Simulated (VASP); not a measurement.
**BAs: single point with PBE+D3(BJ)**

Slab: BAs, a slab with vacuum.

```
B As
1.0
     3.37526    0.00000    0.00000
    -1.68763    2.92306    0.00000
     0.00000    0.00000   17.50000
B As
1 1
Direct
  0.33333 0.66667 0.25714
  0.66667 0.33333 0.25714
```

The cell was built by a generator and needn't be a form met in nature.

The cell isn't the ideal one: the lower layer alone in the bilayer's cell.

| Property | Result |
| --- | --- |
| Program | VASP 6.6.1 |
| Task | single point |
| Functional | PBE |
| Dispersion | D3(BJ) |
| Potentials or basis | VASP PAW PBE potentials, release 64 (B, As) |
| Cutoff | 520 eV |
| k mesh | 9 × 9 × 1 |
| Occupations | gaussian, width 0.05 eV |
| Spin | no spin polarisation |
| Dipole correction | yes |
| Further INCAR settings | ALGO = Normal; EDIFF = 1e-06; NBANDS = 11 |

The band gap on the k mesh is 0.74 eV, direct. The dispersion energy per atom is -0.131 eV.

Levels at points of the mesh, in eV from the valence-band top:
```
           k point  band 2  band 3  band 4  band 5  band 6  band 7
(0.00, 0.00, 0.00)   -3.96   -1.53   -1.53    3.60    3.88    4.68
```

Run time: 35 s on 1 thread of AMD EPYC 7R43 64-Core Processor (Zen 3) (shared host), peak memory 0.29 GiB.
